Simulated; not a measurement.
An input:

```yaml
crystal:
  lattice:
    - [-3.1312748393, 3.1977905882, 2.4264355738]
    - [3.1977905882, -3.1312748393, 2.4264355738]
    - [5.7784828942, 5.7784828942, -2.304611858]
  atoms:
    - { symbol: Rb, position: [0.004884827, 0.995115173, 0.0] }
    - { symbol: Rb, position: [0.745115173, 0.254884827, 0.5] }
hamiltonian:
  xc: rpbe
  pseudopotentials:
    kind: paw
    paw:
      Rb: "pseudopotentials/Rb.paw"
basis:
  ecutwfc: 420
  fft_grid_basis: typed
kpoints:
  mp_grid: { grid: [8, 8, 4], shift: [0, 0, 0] }
magnetization:
  spin_polarized: false
scf:
  occupations: { method: fermi_dirac, width: 0.1 }
  lower_state_search: "off"
output:
  stress: true
```

Terminal output

```
Engine: dft, aarch64-unknown-linux-gnu
Pseudopotentials: kind: paw
Pseudopotential: Rb, paw, valence charge 9, recommended cutoff 420 eV (normal) 
Functional definition: RPBE
  parameter kappa = 0.804
  parameter beta = 0.06672455060314922
  exchange = rpbe_x(kappa = kappa, mu = beta*pi^2/3)
  correlation = pbe_c(beta = beta)
Crystal: 2 atoms, lattice volume = 178.451 Å³
Basis set: ecut = 420 eV, 3499 PW (Γ)
Bands: 13, of which v1, the nominal top of the filled ones, is band 9 counted from 1 (8 counted from 0)
Symmetry: 4 space group operations
Space group: C2/c (ITA 15), of the structure as read, at distance tolerance 5.6e-5 Å
k-points: 78 of 256
Non-local potential: Rb, projectors of the file, l = 0: 3, l = 1: 2, l = 2: 2
PAW form: soft (Blöchl's): semilocal exchange-correlation on the pseudo side does not see the compensation charge
PAW frozen core: Rb, regenerated for the run's functional, and the local potential with it (the file was generated under x = pbe(κ = 0.804, μ = 0.2195149727645171), c = pbe(β = 0.06672455060314922))
PAW one-centre angular grid: Rb, 110 points (default); XC on 64 Gauss nodes
Initial density: superposition of atomic densities (neutral atoms: chi_scale 0, normalization atom), corrected by the library's trained network
Initial wavefunctions: pseudopotential atomic-orbital guess
Functional: x = rpbe, c = pbe(β = 0.06672455060314922)
SCF iter   1: F=—  HF=-6548.249803 eV  |F-HF|=—  |Δ(HF+E_count)|=         —  Δρ=1.04e-3  dr2=1.03e-3  ethr=1.77e-3  ⟨swp⟩=7.5  Hψ=6774  notcnv=0
SCF iter   2: F=—  HF=-6548.251364 eV  |F-HF|=—  |Δ(HF+E_count)|=   1.56e-3  Δρ=7.05e-4  dr2=4.73e-4  ethr=5.70e-6  ⟨swp⟩=2.5  Hψ=2406  notcnv=0
SCF iter   3: F=—  HF=-6548.251817 eV  |F-HF|=—  |Δ(HF+E_count)|=   4.53e-4  Δρ=1.97e-4  dr2=2.58e-5  ethr=2.63e-6  ⟨swp⟩=3.0  Hψ=1697  notcnv=0
SCF iter   4: F=—  HF=-6548.251777 eV  |F-HF|=—  |Δ(HF+E_count)|=   4.03e-5  Δρ=7.66e-5  dr2=8.06e-6  ethr=1.44e-7  ⟨swp⟩=1.1  Hψ=1022  notcnv=0
SCF iter   5: F=—  HF=-6548.251784 eV  |F-HF|=—  |Δ(HF+E_count)|=   7.38e-6  Δρ=2.43e-5  dr2=1.59e-6  ethr=4.48e-8  ⟨swp⟩=2.9  Hψ=1689  notcnv=0
SCF iter   6: F=—  HF=-6548.251785 eV  |F-HF|=—  |Δ(HF+E_count)|=   6.79e-7  Δρ=1.42e-5  dr2=2.61e-7  ethr=8.82e-9  ⟨swp⟩=2.9  Hψ=1830  notcnv=0
SCF iter   7: F=-6548.251785 eV  HF=-6548.251785 eV  |F-HF|=1.29e-8  |Δ(HF+E_count)|=   1.62e-8  Δρ=2.11e-6  dr2=1.83e-8  ethr=5.56e-10  ⟨swp⟩=4.6  Hψ=3572  notcnv=0
SCF 1 converged in 7 iterations: F = -6548.251785 eV  dr2 = 1.83e-8
SCF converged after 7 iterations
Free energy (F): -6548.251785 eV
Harris-Foulkes:  -6548.251785 eV  (|F-HF|=1.29e-8)
Internal energy: -6548.191195 eV  (E = F + TS)
E sigma→0 (E₀):  -6548.221490 eV
Entropy (-TS):   -0.060590 eV (-30.295 meV/atom)
Fermi energy:    2.155102 eV
--- Per-component energies (eV) ---
  E_band       = -234.999577
  E_kinetic    = 382.029759
  E_local      = -1409.122720  (includes V_loc(G=0)·N_el)
  E_nonlocal   = 344.939929
  E_hartree    = 395.278920
  E_xc         = -260.059905
  E_vxc        = -271.040668  (∫ρ·V_xc dr)
  E_paw        = -5248.055685  (= ΣΔE_a)
  E_vpaw       = -72.366051  (= ΣTr[D̂ρ^β])
  E_aug_tail   = -0.000001  (compensation charges beyond the density's cutoff)
  E_ewald      = -753.069303
  E_core_change = -0.132188  (= ΣΔE_core)
  E_smearing   = -0.060590  (= −TS)
  E_closure    = -0.000000  (closes the sum)
  Σ components = -6548.251785   (vs F -6548.251785, Δ=0.00e0)
--- Stress (GPa, compression-positive) ---
        0.392885       0.000596       0.012005
        0.000596       0.392885       0.012005
        0.012005       0.012005       0.351397
  P = ⅓ Tr σ = 0.3791 GPa (3.791 kbar)
```

Timing: the RPBE equation of state behind this (2 atoms in its input) took 3.6 s of wall time on 2 threads (processor not recorded). The program was a development build.
